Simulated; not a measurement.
## ReO3-type GdCl3: what the numbers say

The computed numbers are results of PBEsol, scalar-relativistic (collinear spin) in a plane-wave PAW code at 420 eV, Γ-centred 6×6×6 mesh, 0.05 eV Gaussian smearing; PAW files: the program's generated set soft_2.

This is a trial structure; measured cells of the compound in the Crystallography Open Database are in space group P63/m. The ideal cubic cell shuts out tilts of the octahedra, which such structures often take.

The relaxed structure (symmetry read at 0.01 Å). It takes space group Pm-3m (No. 221, cubic). The conventional cell has a = 5.283 Å, b = 5.283 Å, c = 5.283 Å, α = 90.00°, β = 90.00°, γ = 90.00°. Gd (site symmetry m-3m) is surrounded by 6 Cl at 2.64 Å. Cl (site symmetry 4/mmm) has 2 Gd at 2.64 Å as nearest neighbours. (Shells end 15 % past the nearest neighbour.)

Results at this level of theory:

| Item | Value |
| --- | --- |
| Volume | 36.85 Å³/atom |
| Band gap | 2.57 eV |
| Smallest direct gap | 2.57 eV (over both spins) |
| Magnetic state | ferromagnetic (the only order tried) |
| Site spin moments | Gd 6.87 μB |
| Spin moment of the cell | 7.00 μB |
| f electrons (orthogonalised atomic orbitals) | Gd 7.14 |
| Formation energy from the elements (0 K, uncorrected) | -2.27 eV/atom |
| Bulk modulus (Birch–Murnaghan) | 37 GPa |
| Pressure derivative B0′ | 4.4 |
| Shear modulus (Hill) | 16.1 GPa |
| Young's modulus | 42 GPa |
| Poisson's ratio | 0.31 |
| Elastically stable | yes |

Should it be a metal or an insulator?

Formal charges Gd³⁺, Cl⁻ leave Gd³⁺ with an open 4f⁷ shell. A part-filled shell gives a gap only if something splits it: here on each such atom exchange fills one spin channel and leaves the other empty, so the half-filled shell acts almost as a closed one, and the gap is 2.57 eV.

What kind of gap is it?

It is direct, 2.57 eV. Within 0.6 eV of the edges the projected states are 97 % Cl 3p at the top of the valence band and 98 % Gd 4f at the bottom of the conduction band. Without a U the empty f levels lie too low, so this edge is partly the functional's doing; with a U it could pass to the Gd d band and the gap widen.

What moment should the f shell carry?

Hund's first rule gives Gd³⁺ with 7 f electrons 7 unpaired spins, a spin moment of 7 μB; the run has 6.87 μB on Gd (atomic spheres) and 7.14 f electrons on orthogonalised orbitals. The moment is close to the ion's, so in this run the shell is localised and nearly fully polarised.

Shannon's ionic radii give a check on the bond lengths: Gd³⁺ with 6 neighbours 0.94 Å + Cl⁻ 1.81 Å (six-fold value) = 2.75 Å against a computed mean of 2.64 Å. The largest miss is -4 %; bonds shorter than the sum are usual where the bond is partly covalent, as with large, soft anions.

How stiff is it, in energy terms?

B0·V0 = 37.4 GPa × 36.85 Å³ = 8.61 eV/atom sets the scale: near the minimum ΔE ≈ ½ B0 V0 x², with x = V/V0 − 1, and a pressure of 0.4 GPa squeezes the volume by about 1 %. At the ends of the curve: x = −4.0 % predicts 6.9 meV/atom and the run gives 7.4; x = +4.0 % predicts 6.9 meV/atom and the run gives 6.4. The curve is steeper than the parabola on the compressed side and flatter on the expanded side: the bulk modulus rises with pressure.

Semilocal functionals without a U place occupied f levels too high and empty ones too low, so gaps that touch them come out too small. Spin–orbit coupling, which matters for such heavy elements, is left out. The program warned that the potential is rough where the density is thin (voids or gaps), so long spacings are poorly fixed. Site moments are of spin, integrated over atomic spheres. No antiparallel order was tried.

Run times: 6 of the runs behind this (inputs of 4 atoms) took 8.5 to 48 s of wall time each (median 9.2 s), on 4 threads (processor not recorded). For example: PBEsol single point (4 runs), 8.5 to 9.6 s each; PBEsol elastic-constant run, 48 s. Launch command: `dft run input.yaml --threads 4 --pin off --max-ram 4096MiB --backend cpu --events-out ev --progress --plain --runs-dir out`. Each time covers all that its run computed. The program was a development build.
